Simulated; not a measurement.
## Al started on a Ti site next to an O vacancy in rutile TiO2, 71 atoms, charge −1

All numbers come from an electronic-structure code (PAW, plane waves, no spin–orbit coupling) at the single k point (¼, ¼, ¼) without its symmetry partners. The atoms were relaxed with PBEsol in a fixed cell; other functionals are single points on those atoms unless said otherwise. The valence top and gap of the host come from its small cell on a dense mesh, with the band extrema sought between the mesh points, lined up by the mean potential, PBEsol gap 1.87 eV, r²SCAN gap 2.24 eV. The charge correction uses an assumed dielectric constant of 100.

Cell: a = 9.183 Å, b = 9.183 Å, c = 8.817 Å, α = 90.00°, β = 90.00°, γ = 90.00°.

Nearest atoms after relaxation, from the placed atom (for vacancies from the middle of the vacant sites): O at 1.79 Å, O at 1.82 Å, O at 1.89 Å, O at 1.91 Å, O at 1.92 Å, Ti at 2.75 Å, O at 3.24 Å, O at 3.24 Å.

Chemical potentials μ are those of reference phases of the elements at zero temperature by the same functional (the usual solids, diamond for C, grey Sn, and the molecules H2, N2, O2, F2, Cl2, Br2 and S8).

| functional | E(defect) − E(host) − Σ nμ + q·E_VBM (eV) | monopole (eV) | alignment (eV) | formation energy at E_F = VBM (eV) | moment (μB) | wall time, shared host |
| --- | --- | --- | --- | --- | --- | --- |
| PBEsol | 6.70 | 0.02 | 0.24 | 6.96 | 2.0 | 17 s on NVIDIA GB200 (relaxation) |
| r²SCAN | 7.37 | 0.02 | 0.24 | 7.63 | 2.0 | 6.7 s on NVIDIA GB200 |

r²SCAN one-electron levels near the gap (the ten most localised at most), from the host's valence top, not corrected for the charge's images:

| level (eV) | spin | filling | atoms sharing it | element of the atom with most weight |
| --- | --- | --- | --- | --- |
| -0.24 | down | 1.00 | 48.4 | spread |
| -0.22 | up | 1.00 | 48.6 | spread |
| 2.37 | up | 1.00 | 22.0 | spread |
| 2.41 | up | 1.00 | 23.9 | spread |

The charge may sit partly in a band of the host, at the cell's one k point and not at the band edge; then the formation energy is too high and the charge correction doesn't apply as it stands.

All elements are taken at their own reference at once; growth conditions shift these energies, within the limits that competing phases set.

One k point and a cell of this size can leave errors of several tenths of an eV in such numbers.
